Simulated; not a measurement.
Input and command of a plane-wave DFT calculation:

```yaml
crystal:
  lattice:
    - [0.0, 3.1000280203, 3.1000280203]
    - [3.1000280203, 0.0, 3.1000280203]
    - [3.1000280203, 3.1000280203, 0.0]
  atoms:
    - { symbol: Al, position: [0.5, 0.5, 0.5] }
    - { symbol: Al, position: [0.25, 0.25, 0.25] }
    - { symbol: Al, position: [0.75, 0.75, 0.75] }
    - { symbol: "N", position: [0.0, 0.0, 0.0] }
basis:
  ecutwfc: 420
kpoints:
  mp_grid: { grid: [6, 6, 6] }
hamiltonian:
  xc: pbe
scf:
  occupations: { method: gaussian, width: 0.1 }
  lower_state_search: "off"
output:
  forces: true
  stress: true
  eigenvalues: true
```

```bash
dft run input.yaml --threads 1 --pin off --max-ram 2560MiB --backend cpu --events-out ev --progress --plain --runs-dir out
```

Processor: Intel(R) Xeon(R) 6975P-C (Granite Rapids), 1 thread, on a host shared with other jobs.

Task: Estimate time, memory and problem size.

Result: About 0.48 s on 1 thread of Intel(R) Xeon(R) 6975P-C (Granite Rapids), on a shared host, peak memory 0.31 GiB. It solves 11 bands at 16 k points (the mesh reduced by the symmetry that the task leaves, which can be less than the crystal's) with about 1211 plane waves, in 6 SCF iterations.
